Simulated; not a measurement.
## Li4H6Ru — electrostatic potentials at the Li nuclei

Cell: a computed structure from the Materials Project (it need not be an observed phase), its atoms then relaxed with PBE in this cell.

```cif
data_Li4H6Ru
_symmetry_space_group_name_H-M 'R-3c:H'
_symmetry_Int_Tables_number 167
_cell_length_a 8.0898
_cell_length_b 8.0898
_cell_length_c 9.8599
_cell_angle_alpha 90.000
_cell_angle_beta 90.000
_cell_angle_gamma 120.000
loop_
_atom_site_label
_atom_site_type_symbol
_atom_site_symmetry_multiplicity
_atom_site_Wyckoff_symbol
_atom_site_fract_x
_atom_site_fract_y
_atom_site_fract_z
Li1 Li 6 a 0.0000 0.0000 0.2500
Li3 Li 18 e 0.0491 0.7158 0.5833
H H 36 f 0.1487 0.1899 0.3993
Ru Ru 6 b 0.0000 0.0000 0.5000
```

One atom of each set is listed; the run and its k-mesh use a cell of 22 atoms with edges of 5.71, 5.71, 5.71 Å.

The numbers come from a DFT calculation (r2SCAN, plane waves and PAW, scalar-relativistic, 500 eV cutoff, Γ-centred 6×6×6 k-points, Fermi–Dirac smearing 0.05 eV).

The potential at a nucleus is that of all electrons and the other nuclei. A higher potential binds the core electrons more strongly, so differences between sites of one element are the initial-state part of core-level shifts.

Task: Rank the Li sites by the potential at the nucleus, lowest first, and give each against the lowest.
A. Li3: 8 H at 2.10–2.29 Å
B. Li1: 6 H at 2.03 Å

Result: B (0.00 V), A (0.66 V).

The run behind this (22 atoms in its input) took 49 s on one thread of Arm Neoverse V2. Command: `dft run input.yaml --threads 1 --pin off --max-ram 2560MiB --backend cpu --events-out ev --progress --plain --runs-dir out`. The host was shared, and the program was a development build.
